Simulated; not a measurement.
Method: DFT PBE, scalar-relativistic, plane waves, PAW. All cells share a 420 eV cutoff and Γ-centred k meshes spaced at most about 0.3 Å⁻¹ (about 0.25 or finer for metals, 2π included). No spin polarisation.

These are static total energies at zero pressure.

Two relaxed structures of ZrTi5C6:

1.

```xyz
12
Lattice="3.1126 0.0000 0.0000 0.0000 4.4111 0.0000 0.0000 0.0000 9.3400" Properties=species:S:1:pos:R:3 pbc="T T T"
Zr    0.0000    0.0000    0.0000
Ti    0.0000    0.0000    6.1827
Ti    1.5563    2.2056    7.7271
Ti    1.5563    2.2056    1.6129
Ti    0.0000    0.0000    3.1573
Ti    1.5563    2.2056    4.6700
C     0.0000    2.2056    6.2012
C     1.5563    0.0000    7.6803
C     0.0000    2.2056    0.0000
C     1.5563    0.0000    1.6597
C     0.0000    2.2056    3.1388
C     1.5563    0.0000    4.6700
```

2.

```xyz
12
Lattice="3.1239 0.0000 0.0000 0.0000 3.1239 0.0000 0.0000 0.0000 13.1799" Properties=species:S:1:pos:R:3 pbc="T T T"
Zr    0.0000    0.0000    0.0000
Ti    0.0000    0.0000    8.7335
Ti    1.5620    1.5620   10.8754
Ti    1.5620    1.5620    2.3045
Ti    0.0000    0.0000    4.4464
Ti    1.5620    1.5620    6.5899
C     0.0000    0.0000   10.8678
C     1.5620    1.5620    0.0000
C     0.0000    0.0000    2.3121
C     1.5620    1.5620    4.4375
C     0.0000    0.0000    6.5899
C     1.5620    1.5620    8.7424
```

Task: Which arrangement of the elements on these sites is preferred, and by what margin?

Result: Cell 1 is lower, by 6 meV/atom. The two share one framework of sites and differ in which element sits where. Cell 1 has Zr and Ti ordered on rock salt sites, space group Pmmm (No. 47), 10.7 Å³/atom and no gap on its mesh; cell 2 has Zr and Ti ordered on rock salt sites, space group P4/mmm (No. 123), 10.7 Å³/atom and no gap. Counting C atoms around Ti and Zr (those within 1.25 times the shortest such distance or 1.15 times the sum of covalent radii, 1.27 where that leaves under three), cell 1 and cell 2 both have Zr 6, Ti 6. In cell 1, Zr is surrounded by 6 C at 2.21–2.28 Å, 2 Zr at 3.11 Å and 10 Ti at 3.14–3.16 Å; Ti on a site of symmetry mm2 has 6 C at 2.16–2.21 Å, 11 Ti at 3.03–3.11 Å and 1 Zr at 3.16 Å; around C on a site of symmetry mm2 lie 6 Ti at 2.18–2.21 Å; 5 more sites not described. In cell 2, Zr has 6 C at 2.21–2.31 Å, 4 Zr at 3.12 Å and 8 Ti at 3.19 Å; around Ti on a site of symmetry 4mm lie 6 C at 2.13–2.21 Å; C on a site of symmetry 4mm has 5 Ti at 2.13–2.21 Å and 1 Zr at 2.31 Å; 5 more sites not described. Both come from invented guesses.

The k mesh leaves some 4 meV/atom of noise in the energy of each metallic cell. Cells relaxed within their symmetry can be saddle points.
